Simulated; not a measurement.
TlF (CsCl type) at its r2SCAN geometry, run in a plane-wave code at 4 levels of theory. These are computed values for a non-magnetic cell that may be hypothetical; none is a measurement.

The PBE+SOC input:
```yaml
crystal:
  lattice:
    - [3.3600774363, 0.0, 0.0]
    - [0.0, 3.3600774363, 0.0]
    - [0.0, 0.0, 3.3600774363]
  atoms:
    - { symbol: Tl, position: [0.0, 0.0, 0.0] }
    - { symbol: F, position: [0.5, 0.5, 0.5] }
kpoints:
  mp_grid: { grid: [8, 8, 8] }
  band_path:
    path:
      - [0.0, 0.0, 0.0]
      - [0.0, 0.5, 0.0]
      - [0.5, 0.5, 0.0]
      - [0.5, 0.5, 0.5]
      - [0.0, 0.0, 0.5]
    npoints: 1
hamiltonian:
  xc: pbe
scf:
  occupations: { method: fixed }
  n_extra_bands: 8
magnetization:
  noncollinear: true
  spin_orbit: true
output:
  forces: true
  stress: true
  eigenvalues: true
```

Main results, then, where recorded, the levels near the gap in eV from the Fermi energy (columns number the bands from 0), one row a point of the path (Γ, X, M, R, X):
```
Crystal: 2 atoms, lattice volume = 37.936 Å³
Symmetry: 48 space group operations + 48 with time reversal
Magnetic group: BNS 221.93 (UNI 1595)
```
```
Basis set: ecut = 420 eV, 739 PW (Γ)
k-points: 35 of 512
SCF converged after 10 iterations
Free energy (F): -12288.599738 eV
Fermi energy:    6.958971 eV
--- Stress (GPa, compression-positive) ---
        2.316924       0.000000       0.000000
        0.000000       2.316924       0.000000
        0.000000       0.000000       2.316924
  P = ⅓ Tr σ = 2.3169 GPa (23.169 kbar)
```
```tsv
band_10	band_11	band_12	band_13	band_14	band_15	band_16	band_17	band_18	band_19	band_20	band_21	band_22	band_23	band_24	band_25
-8.525	-8.525	-5.847	-5.847	-2.404	-2.404	-2.291	-2.291	-2.291	-2.291	7.858	7.858	10.252	10.252	10.252	10.252
-8.659	-8.659	-5.570	-5.570	-2.023	-2.023	-1.965	-1.965	-0.384	-0.384	1.225	1.225	9.013	9.013	10.654	10.654
-8.507	-8.507	-3.533	-3.533	-3.405	-3.405	-2.243	-2.243	-2.049	-2.049	3.617	3.617	4.691	4.691	10.491	10.491
-8.595	-8.595	-2.460	-2.460	-2.460	-2.460	-2.438	-2.438	0.000	0.000	2.302	2.302	4.113	4.113	4.113	4.113
-8.659	-8.659	-5.570	-5.570	-2.023	-2.023	-1.965	-1.965	-0.384	-0.384	1.225	1.225	9.013	9.013	10.654	10.654
```

The PBE+SOC gap is indirect, 1.23 eV (R to X), below the direct gap of 1.61 eV at X.

r2SCAN. Against the first input these blocks differ (the band path and keys that only write files left aside):
```yaml
hamiltonian:
  xc: r2scan
scf:
  occupations: { method: fixed }
  n_extra_bands: 4
```
(magnetization left out)

```
Basis set: ecut = 500 eV, 949 PW (Γ)
k-points: 35 of 512
SCF converged after 6 iterations
Free energy (F): -12268.987644 eV
Fermi energy:    6.686725 eV
--- Stress (GPa, compression-positive) ---
       -0.043504       0.000000       0.000000
        0.000000      -0.043504       0.000000
        0.000000       0.000000      -0.043504
  P = ⅓ Tr σ = -0.0435 GPa (-0.435 kbar)
```
```tsv
band_5	band_6	band_7	band_8	band_9	band_10	band_11	band_12
-9.868	-5.886	-2.520	-2.520	-2.520	10.116	10.116	10.116
-9.851	-5.728	-2.200	-2.200	-0.484	1.725	10.480	10.480
-9.695	-3.608	-3.608	-2.261	-2.252	4.617	4.617	11.092
-9.683	-2.667	-2.667	-2.667	0.000	3.968	3.968	3.968
-9.851	-5.728	-2.200	-2.200	-0.484	1.725	10.480	10.480
```

r2SCAN gives an indirect gap of 1.72 eV, from R to X; the least direct gap is 2.21 eV at X. The mean stress is close to zero (-0.04 GPa).

Question: In the first input these blocks are replaced (the band path and keys that only write files left aside):
```yaml
kpoints:
  mp_grid: { grid: [6, 6, 6] }
hamiltonian:
  xc: r2scanh
scf:
  occupations: { method: fixed }
  n_extra_bands: 4
```
(magnetization left out)
What comes out?

Answer:
```
Basis set: ecut = 500 eV, 949 PW (Γ)
k-points: 20 of 216
hybrid outer 1: dexx = +4.117e-4 eV, tail = 5.88e-7 eV
hybrid outer 2: dexx = +5.357e-9 eV, tail = 9.03e-9 eV, Δε = 4.58e-4 eV
hybrid SCF converged: 2 outer / 7 inner (+4 warm-up)
Free energy (F): -12267.683577 eV
Fermi energy:    6.477135 eV
--- Stress (GPa, compression-positive) ---
        0.006954       0.000000       0.000000
        0.000000       0.006954       0.000000
        0.000000       0.000000       0.006954
  P = ⅓ Tr σ = 0.0070 GPa (0.070 kbar)
```
```tsv
band_5	band_6	band_7	band_8	band_9	band_10	band_11	band_12
-10.494	-6.183	-3.003	-3.003	-3.003	10.723	10.723	10.723
-10.477	-6.147	-2.672	-2.672	-0.739	2.111	11.070	11.070
-10.311	-4.095	-4.095	-2.729	-2.391	5.077	5.077	11.603
-10.299	-3.154	-3.154	-3.154	0.000	4.411	4.411	4.411
-10.477	-6.147	-2.672	-2.672	-0.739	2.111	11.070	11.070
```
r2SCANh gives an indirect gap of 2.11 eV, from R to X; the least direct gap is 2.85 eV at X. The mean stress, 0.0 GPa, is small, and the program warns that its thresholds are loose for a hybrid's stress.

Question: In the first input these blocks are replaced (the band path and keys that only write files left aside):
```yaml
kpoints:
  mp_grid: { grid: [6, 6, 6] }
hamiltonian:
  xc: hse06
scf:
  occupations: { method: fixed }
  n_extra_bands: 4
```
(magnetization left out)
What comes out?

Answer:
```
Basis set: ecut = 420 eV, 739 PW (Γ)
k-points: 20 of 216
Exchange kernel: α = 0.2500, screened, ω = 0.2079 Å⁻¹, Wigner–Seitz truncation, v(0) = 1045.4688 eV·Å³, q-mesh 6×6×6
hybrid outer 1: dexx = +6.882e-3 eV, tail = 1.21e-5 eV
hybrid outer 2: dexx = +2.005e-7 eV, tail = 2.09e-8 eV, Δε = 1.96e-3 eV
hybrid SCF converged: 2 outer / 9 inner (+2 warm-up)
Free energy (F): -12256.076854 eV
Fermi energy:    6.706415 eV
--- Stress (GPa, compression-positive) ---
        1.825713       0.000000       0.000000
        0.000000       1.825713       0.000000
        0.000000       0.000000       1.825713
  P = ⅓ Tr σ = 1.8257 GPa (18.257 kbar)
```
```tsv
band_5	band_6	band_7	band_8	band_9	band_10	band_11	band_12
-11.094	-6.502	-3.503	-3.503	-3.503	10.569	10.569	10.569
-11.077	-6.599	-3.163	-3.163	-1.002	1.812	10.895	10.895
-10.899	-4.616	-4.616	-3.218	-2.524	4.841	4.841	11.256
-10.887	-3.665	-3.665	-3.665	0.000	4.151	4.151	4.151
-11.077	-6.599	-3.163	-3.163	-1.002	1.812	10.895	10.895
```
The HSE06 gap is indirect, 1.81 eV (R to X), below the direct gap of 2.81 eV at X. The mean pressure is +1.8 GPa (compression positive), so HSE06 would enlarge the cell's volume. The stress of a hybrid is loosely converged here.

The hybrids run on coarser meshes, which limits their stresses and small splittings of levels.

Totals of different functionals, or with and without spin-orbit coupling, can't be compared.

Only the levels marked +SOC include spin-orbit coupling.

The meshes of the hybrids are coarse, so their gaps aren't converged to the digits shown.

Time and hardware: 7 timed runs behind this (inputs of 2 atoms) needed 2.7 s to 2.2 min of wall time each (median 13 s), on 2 threads of Intel Xeon at 2.5 GHz (Skylake/Cascade Lake). For example: PBE band structure, 2.7 s; r2SCAN single point, 5.7 s; r2SCAN relaxation, 13 s; PBE relaxation, 46 s; r2SCANh single point, 2 min; HSE06 single point, 2.2 min. Launch command: `dft run input.yaml --threads 2 --pin off --max-ram 2211MiB --backend cpu --events-out ev --progress --plain --runs-dir out`. Each time covers all that its run computed. The hosts were shared with other jobs. The program was a development build.
